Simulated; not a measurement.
# SrIrO₃, relaxation

Run with:

```bash
dft run input.yaml --threads 2 --pin off --max-ram 4096MiB --backend cpu --events-out ev --progress --plain --runs-dir out
```

Input:

```yaml
crystal:
  lattice:
    - [4.021097, 0.0, 0.0]
    - [0.0, 4.021097, 0.0]
    - [0.0, 0.0, 8.04219399]
  atoms:
    - { symbol: Ir, position: [0.0, 0.0, 0.0], spin: 5.0 }
    - { symbol: Ir, position: [0.0, 0.0, 0.5], spin: 5.0 }
    - { symbol: O, position: [0.5, 0.0, 0.0] }
    - { symbol: O, position: [0.5, 0.0, 0.5] }
    - { symbol: O, position: [0.0, 0.5, 0.0] }
    - { symbol: O, position: [0.0, 0.5, 0.5] }
    - { symbol: O, position: [0.0, 0.0, 0.25] }
    - { symbol: O, position: [0.0, 0.0, 0.75] }
    - { symbol: Sr, position: [0.5, 0.5, 0.25] }
    - { symbol: Sr, position: [0.5, 0.5, 0.75] }
kpoints:
  mp_grid: { grid: [6, 6, 3], shift: [0, 0, 0] }
magnetization:
  spin_polarized: true
scf:
  occupations: { method: gaussian, width: 0.0132 }
  lower_state_search: "off"
hamiltonian:
  pseudopotentials: { kind: paw }
  xc: pbe
basis:
  ecutwfc: 420
  fft_grid_basis: typed
relax:
  max_steps: 80
  cell: { p_target: 0.0 }
output:
  forces: true
  stress: true
  eigenvalues: true
  bader: true
  populations: true
  elf: true
  write_potential: true
  volumetric_format: npy
  dos:
    e_range: [-12, 8]
    de: 0.05
    projected: { site_lists: { Ir: [Ir], O: [O], Sr: [Sr] } }
checkpoint:
  read: saved_state
```

Origin of the cell: a known structure type with other elements, at an estimated volume, so it need not be a known compound.

The saved state is a converged single point of the same cell, with its larger moments on Ir1 down, Ir2 down.

Steps («new basis» is an SCF on plane waves selected anew at the same cell):

```json
{"step": "1", "ΔF (meV/atom)": "0.0", "max force component (eV/Å)": "0.000", "P (GPa)": "-3.53", "volume (Å³)": "130.04", "SCF iterations": "12", "step was": "accepted"}
{"step": "2", "ΔF (meV/atom)": "-3.9", "max force component (eV/Å)": "0.000", "P (GPa)": "0.52", "volume (Å³)": "127.05", "SCF iterations": "9", "step was": "accepted"}
{"step": "3", "ΔF (meV/atom)": "-3.8", "max force component (eV/Å)": "0.000", "P (GPa)": "-0.02", "volume (Å³)": "127.43", "SCF iterations": "6", "step was": "accepted"}
{"step": "4", "ΔF (meV/atom)": "-3.0", "max force component (eV/Å)": "0.000", "P (GPa)": "-0.13", "volume (Å³)": "127.43", "SCF iterations": "7", "step was": "new basis"}
{"step": "5", "ΔF (meV/atom)": "-3.1", "max force component (eV/Å)": "0.000", "P (GPa)": "0.00", "volume (Å³)": "127.34", "SCF iterations": "5", "step was": "accepted"}
{"step": "6", "ΔF (meV/atom)": "-3.0", "max force component (eV/Å)": "0.000", "P (GPa)": "0.00", "volume (Å³)": "127.34", "SCF iterations": "6", "step was": "new basis"}
```

Before:

Space group Pm-3m (No. 221); the run's cell has a = 4.021 Å, b = 4.021 Å, c = 8.042 Å, α = 90.00°, β = 90.00°, γ = 90.00°. Shortest distances: Ir–O 2.01 Å, O–O 2.84 Å, O–Sr 2.84 Å, Ir–Sr 3.48 Å.

The relaxed structure.

Space group Pm-3m (No. 221); the run's cell has a = 3.993 Å, b = 3.993 Å, c = 7.986 Å, α = 90.00°, β = 90.00°, γ = 90.00°. Shortest distances: Ir–O 2.00 Å, O–O 2.82 Å, O–Sr 2.82 Å, Ir–Sr 3.46 Å.

```
CELL_PARAMETERS angstrom
3.99309 0.00000 0.00000
0.00000 3.99309 0.00000
0.00000 0.00000 7.98618
ATOMIC_POSITIONS crystal
Ir 0.00000 0.00000 0.00000
Ir 0.00000 0.00000 0.50000
O 0.50000 0.00000 0.00000
O 0.50000 0.00000 0.50000
O 0.00000 0.50000 0.00000
O 0.00000 0.50000 0.50000
O 0.00000 0.00000 0.25000
O 0.00000 0.00000 0.75000
Sr 0.50000 0.50000 0.25000
Sr 0.50000 0.50000 0.75000
```

- Free energy lowered by: 3.0 meV/atom
- Volume change: -2.08 %
- Final pressure: 0.00 GPa
- Relaxation steps listed: 6
- Gap on the mesh: none (metal)
- Total moment: 0.87 μB

Caveats: a starting moment was lost; no spin-orbit coupling, though heavy elements are present; the relaxation held the start's symmetry, so the end may be a saddle point.

It ran for 120 s on 2 threads of Arm Neoverse V1, on a shared host, peak memory 0.56 GiB, from a saved density.
